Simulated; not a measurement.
Theory: DFT PBE, scalar-relativistic, plane waves, PAW. All cells share a 420 eV cutoff and Γ-centred k meshes spaced at most about 0.3 Å⁻¹ (2π included). No spin polarisation.

These are static total energies at zero pressure.

Compare these two cells of Ga₂AsP, each relaxed at this level.

A.

```cif
data_structure
_symmetry_space_group_name_H-M 'P-4m2'
_symmetry_Int_Tables_number 115
_cell_length_a 3.9760
_cell_length_b 3.9760
_cell_length_c 5.6255
_cell_angle_alpha 90.000
_cell_angle_beta 90.000
_cell_angle_gamma 90.000
_cell_volume 88.93
loop_
_atom_site_label
_atom_site_type_symbol
_atom_site_symmetry_multiplicity
_atom_site_Wyckoff_symbol
_atom_site_fract_x
_atom_site_fract_y
_atom_site_fract_z
_atom_site_occupancy
Ga1 Ga 2 g 0.50000 0.00000 0.74095 1
P1 P 1 d 0.00000 0.00000 0.50000 1
As1 As 1 b 0.50000 0.50000 0.00000 1
```

B.

```cif
data_structure
_symmetry_space_group_name_H-M 'P3m1'
_symmetry_Int_Tables_number 156
_cell_length_a 3.9632
_cell_length_b 3.9632
_cell_length_c 6.5343
_cell_angle_alpha 90.000
_cell_angle_beta 90.000
_cell_angle_gamma 120.000
_cell_volume 88.88
loop_
_atom_site_label
_atom_site_type_symbol
_atom_site_symmetry_multiplicity
_atom_site_Wyckoff_symbol
_atom_site_fract_x
_atom_site_fract_y
_atom_site_fract_z
_atom_site_occupancy
Ga1 Ga 1 c 0.66667 0.33333 0.99228 1
Ga2 Ga 1 a 0.00000 0.00000 0.50793 1
P1 P 1 a 0.00000 0.00000 0.87448 1
As1 As 1 c 0.66667 0.33333 0.37331 1
```

Question: Which is lower in energy, and by how much?

Answer: A is lower, by 12 meV/atom. A has P and As ordered on zinc blende sites, space group P-4m2 (No. 115), 22.2 Å³/atom and a gap of 0.81 eV on its mesh; B has P and As ordered on wurtzite sites, space group P3m1 (No. 156), 22.2 Å³/atom and a gap of 0.71 eV. In A, Ga has 2 P at 2.41 Å and 2 As at 2.46 Å; P has 4 Ga at 2.41 Å; As is surrounded by 4 Ga at 2.46 Å. In B, around Ga on its first site lie 3 P at 2.41 Å and 1 As at 2.49 Å; P has 4 Ga at 2.40–2.41 Å; As has 4 Ga at 2.45–2.49 Å; 1 more site not described. Both come from invented guesses. Shaken at random and relaxed again, A came back. Shaken at random and relaxed again, B came back. Checks on A: phonons real on a 2×2×1 q mesh, imaginary between its points (to 18i cm⁻¹, which can come from the interpolation).

Kohn–Sham gaps at this level usually fall short of measured ones.

The preference for A follows the familiar zinc blende ground state of both GaP and GaAs. In weakly polar, sp³-bonded III–V compounds, the all-staggered bond arrangement of zinc blende generally wins over wurtzite, whose partly eclipsed geometry pays off mainly when ionicity is high. Density plays little part, as both cells have 22.2 Å³/atom. Stacking is probably the main contribution to the 12 meV/atom, but not a cleanly isolated one, because the anion order changes too: every Ga in A binds two P and two As, whereas B has P-rich and As-rich Ga environments. In both cells Ga–P stays shorter than Ga–As, reflecting the smaller covalent radius of P, so the mismatch is taken up partly by distortion of the tetrahedra. The smaller gap of B likewise can't be assigned to stacking alone. The comparison ranks two ordered arrangements and leaves open whether either would resist separation into GaP and GaAs or disordering into a random alloy.
